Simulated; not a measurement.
input.yaml

```yaml
crystal:
  lattice:
    - [2.5517904449, 0.0, 0.0]
    - [0.0, 2.5517904449, 0.0]
    - [0.0, 0.0, 3.6087766556]
  atoms:
    - { symbol: Mn, position: [0.0, 0.0, 0.0], spin: 3.0 }
    - { symbol: Mn, position: [0.5, 0.5, 0.5], spin: -3.0 }
hamiltonian:
  xc: rpbe
  pseudopotentials:
    kind: paw
    paw:
      Mn: "pseudopotentials/Mn.paw"
basis:
  ecutwfc: 420
  fft_grid_basis: typed
kpoints:
  mp_grid: { grid: [12, 12, 9], shift: [0, 0, 0] }
magnetization:
  spin_polarized: true
scf:
  occupations: { method: fermi_dirac, width: 0.05 }
relax:
  max_steps: 60
  f_tol: 0.01
  cell: {}
output:
  write_density: true
  write_potential: true
  elf: true
  volumetric_format: npy
```

and its output:

```
Engine: dft, x86_64-unknown-linux-gnu
Pseudopotentials: kind: paw
Pseudopotential: Mn, paw, valence charge 15, recommended cutoff 420 eV (normal) 
Functional definition: RPBE
  parameter kappa = 0.804
  parameter beta = 0.06672455060314922
  exchange = rpbe_x(kappa = kappa, mu = beta*pi^2/3)
  correlation = pbe_c(beta = beta)
Crystal: 2 atoms, lattice volume = 23.499 Å³
Basis set: ecut = 420 eV, 481 PW (Γ), exchange–correlation on 36×36×50 points (8 copies of the dense FFT grid, shifted against one another)
Bands: 22, of which v1, the nominal top of the filled ones, is band 15 counted from 1 (14 counted from 0)
Symmetry: 16 space group operations
Space group: P4/mmm (ITA 123), of the structure as read, at distance tolerance 2.9e-5 Å
Magnetic group: BNS 123.350 (UNI 1010), of the structure as read, at distance tolerance 2.9e-5 Å
k-points: 140 of 1296
Non-local potential: Mn, projectors of the file, l = 0: 3, l = 1: 2, l = 2: 3, l = 3: 1
PAW form: soft (Blöchl's): semilocal exchange-correlation on the pseudo side does not see the compensation charge
PAW frozen core: Mn, regenerated for the run's functional, and the local potential with it (the file was generated under x = pbe(κ = 0.804, μ = 0.2195149727645171), c = pbe(β = 0.06672455060314922))
PAW one-centre angular grid: Mn, 590 points (default); XC on 64 Gauss nodes
Initial density: superposition of atomic densities (chi_scale 0.1, normalization cell)
Starting moments: Σ|m| = 6 μB on 2 of 2 sites
Starting magnetic order: antiferromagnet; a translation exchanges its spin sublattices: spin-degenerate at every k-point
Initial wavefunctions: pseudopotential atomic-orbital guess
Functional: x = rpbe, c = pbe(β = 0.06672455060314922)
the translation (0.5, 0.5, 0.5) carries every atom to within crystal.symmetry.tolerance of an atom of its element with the starting moment reversed, but both spin channels are solved: the dense FFT box has an odd point count along it
SCF iter   1: F=—  HF=-7807.134314 eV  |F-HF|=—  |Δ(HF+E_count)|=         —  Δρ=7.54e-2 (↑7.54e-2 ↓7.54e-2)  dr2=2.92e0  dr2_m=3.34e-1  M=0.000 μB ∫|m|=5.114 μB  β_m=0.30  ethr=3.10e-3  ⟨swp⟩=3.6  Hψ=21917  notcnv=0
Mixer restart at iter 1: flushing history
SCF iter   2: F=—  HF=-7805.961386 eV  |F-HF|=—  |Δ(HF+E_count)|=    1.17e0  Δρ=3.10e-2 (↑3.10e-2 ↓3.10e-2)  dr2=4.55e-1  dr2_m=8.15e-2  M=0.000 μB ∫|m|=5.200 μB  β_m=0.39  ethr=3.10e-3  ⟨swp⟩=3.3  Hψ=12277  notcnv=0  defer=412
SCF iter   3: F=—  HF=-7806.316797 eV  |F-HF|=—  |Δ(HF+E_count)|=   3.55e-1  Δρ=1.27e-2 (↑1.27e-2 ↓1.27e-2)  dr2=1.89e-2  dr2_m=1.95e-2  M=0.000 μB ∫|m|=5.165 μB  β_m=0.67  ethr=1.52e-3  ⟨swp⟩=2.3  Hψ=8963  notcnv=0  defer=412
...
basis re-selected at this cell: Δ(F+E_penalty+E_count) = -2.709e-4 eV, ΔP = +0.005 GPa vs the last step (what re-selecting the basis moved, of the pressure what is left beyond the Pulay correction that the steps carried, after the strain that the cell walked since its last selection, with what the two solves' SCF thresholds leave and, on support functions, any second-order correction that the steps lacked; it is no measure of the basis error at this ecutwfc). The dense FFT grid was sized anew with the basis: this SCF ran on 18×18×24 points, the steps before it on 18×18×25, so part of this shift can come from that change (see relax.cell in the input reference). This SCF's stress stands 4.78e-2 GPa from its target on what of the cell is left free (relax.cell.stress_tol is 5.00e-2 GPa) and its largest allowed force component is 2.19e-44 eV/Å (relax.f_tol is 1.00e-2 eV/Å): within both
SCF converged after 8 iterations
Magnetization: 0.0000 μB (15.0000 up, 15.0000 down)
Absolute magnetization: 4.4955 μB (∫|ρ↑−ρ↓|, with the PAW one-centre terms)
Spin contamination: 1.6527 ħ² per cell (⟨S²⟩ above its minimum at these occupations)
Per-site moments (μB) at R_I (Å): [(2.1444710156185525, 1.0532472859671702), (-2.1444710156185525, 1.0532472859671702)]
Free energy (F): -7806.923492 eV
Harris-Foulkes:  -7806.923492 eV  (|F-HF|=9.09e-13)
Internal energy: -7806.903207 eV  (E = F + TS)
E sigma→0 (E₀):  -7806.913349 eV
Entropy (-TS):   -0.020285 eV (-10.142 meV/atom)
Fermi energy:    18.080308 eV
--- Per-component energies (eV) ---
  E_band       = -380.529610
  E_kinetic    = 609.725202
  E_local      = -3364.759757  (includes V_loc(G=0)·N_el)
  E_nonlocal   = 477.477306
  E_hartree    = 1390.284195
  E_xc         = -229.180749
  E_vxc        = -293.062942  (∫ρ·V_xc dr)
  E_paw        = -2605.879614  (= ΣΔE_a)
  E_vpaw       = -590.477751  (= ΣTr[D̂ρ^β])
  E_aug_tail   = -0.000018  (compensation charges beyond the density's cutoff)
  E_ewald      = -4084.470395
  E_core_change = -0.099375  (= ΣΔE_core)
  E_smearing   = -0.020285  (= −TS)
  E_closure    = 0.000000  (closes the sum)
  Σ components = -7806.923492   (vs F -7806.923492, Δ=0.00e0)
--- Forces (eV/Å), atoms counted from 1 ---
  atom   1  Mn     0.00000000     0.00000000     0.00000000
  atom   2  Mn    -0.00000000    -0.00000000     0.00000000
  max |Σ_I F_I| component: 5.80e-28 eV/Å
--- Stress (GPa, compression-positive) ---
        0.039492      -0.000000       0.000000
       -0.000000       0.039492      -0.000000
        0.000000      -0.000000       0.047846
  P = ⅓ Tr σ = 0.0423 GPa (0.423 kbar)
--- Band table (eV; the first three rows and the last of 280) ---
  k-point 0 ↑: bands = ["-62.2783", "-59.9333", "-31.0608", "-30.7694", "-30.7694", "-28.6129", "-28.4834", "-28.4834", "10.0458", "13.7780", "14.4770", "16.6716", "16.6716", "17.5781", "17.6283", "18.9312", "20.2484", "20.2484", "20.5373", "21.7064", "29.7045", "31.8637"]
  k-point 1 ↑: bands = ["-62.2780", "-59.9335", "-31.0589", "-30.7688", "-30.7688", "-28.6173", "-28.4840", "-28.4840", "10.2142", "13.8162", "14.5377", "16.7127", "16.7127", "17.4909", "17.6403", "18.8170", "20.1301", "20.1301", "20.5211", "21.1070", "30.5301", "32.1634"]
  k-point 2 ↑: bands = ["-62.2774", "-59.9341", "-31.0543", "-30.7673", "-30.7673", "-28.6285", "-28.4857", "-28.4857", "10.7055", "13.8833", "14.7087", "16.8276", "16.8276", "17.2533", "17.6714", "18.3980", "19.8289", "19.8289", "19.9812", "20.4794", "32.4214", "33.0121"]
  k-point 139 ↓: bands = ["-62.2233", "-59.8792", "-30.9963", "-30.9737", "-30.9737", "-28.7132", "-28.7132", "-28.5965", "14.2898", "15.2778", "15.2778", "15.8379", "16.8803", "16.8803", "17.4490", "18.8959", "19.6849", "20.6628", "26.0755", "26.0755", "27.6681", "27.6681"]
--- Relaxed structure (4 steps of the walk, 4 accepted, 1 SCFs on fresh bases) ---
  F+E_penalty+E_count = -7806.92349152 eV   max|allowed force component| = 2.191e-44 eV/Å   (the final SCF, on the basis selected at the relaxed cell)
  cell:  # Å, volume = 24.0499 Å³
    - [2.6112151512787984, 1.7158085186686819e-34, 0.0]
    - [1.7158085186686819e-34, 2.6112151512787984, 0.0]
    - [0.0, 0.0, 3.5271831417391866]
  atoms:
    - { symbol: Mn, position: [8.25493284875157e-36, -1.197702310644759e-36, 0.0] }
    - { symbol: Mn, position: [0.5, 0.5, 0.5000000000000001] }
```

Time and hardware: the RPBE relaxation behind this (2 atoms in its input) needed 14 s of wall time on 2 threads (processor not recorded). The program was a development build.
